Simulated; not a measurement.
## Stability checks on a candidate for AlGa3N4

The cell was found from a structure generator's guess, not taken from experiment.

These are results of DFT PBE, scalar-relativistic, plane waves, PAW, not measurements. Settings of the last relaxation (8-atom cell): 420 eV, 8×8×4 k points, Gaussian smearing of 0.02 eV, no spin polarisation.

Space group P-4m2 (No. 115). a = 3.193 Å, b = 3.193 Å, c = 9.007 Å, α = 90.00°, β = 90.00°, γ = 90.00°
| atom | site | symmetry | x | y | z |
| --- | --- | --- | --- | --- | --- |
| Al | 1b | -4m2 | 0.5000 | 0.5000 | 0.0000 |
| Ga | 2e | 2mm. | 0.0000 | 0.0000 | 0.7545 |
| Ga | 1c | -4m2 | 0.5000 | 0.5000 | 0.5000 |
| N | 2g | 2mm. | 0.5000 | 0.0000 | 0.8830 |
| N | 2g | 2mm. | 0.5000 | 0.0000 | 0.3729 |

Energies over the elements count from the elements' standard structures at the same level (N₂ as a molecule), with no fitted energy shifts.

**Question.** These tests were run: energy against the elements; random kick, then relaxation without symmetry; phonons on a 2×2×1 q mesh; elastic tensor. What do they show?

**Answer.**

```tsv
test	result
energy against the elements	−0.663 eV/atom
random kick, then relaxation without symmetry	returns
phonons on a 2×2×1 q mesh	no imaginary mode on the mesh
elastic tensor	least eigenvalue 63 GPa
```

It fails none of these tests. Other phases of the system weren't compared here, so this isn't yet thermodynamic stability.

The kick test ran on a coarse mesh. The run for the phonons used an 8×8×4 k mesh. The run for the elastic tensor used an 8×8×4 k mesh.

Wall times, where recorded: PBE single point (8 atoms), 2.3 s; PBE cell relaxation (2 runs, 8 atoms), 10 to 17 s each; PBE elastic-constant run (8 atoms), 6 min; PBE phonon run, 11 min. They ran on one thread of AMD EPYC 9B45 (Zen 5). Launch command: `dft run input.yaml --threads 1 --pin off --max-ram 2560MiB --backend cpu --events-out ev --progress --plain --runs-dir out`. This isn't a like-for-like benchmark. The hosts were shared with other jobs. The program was a development build.
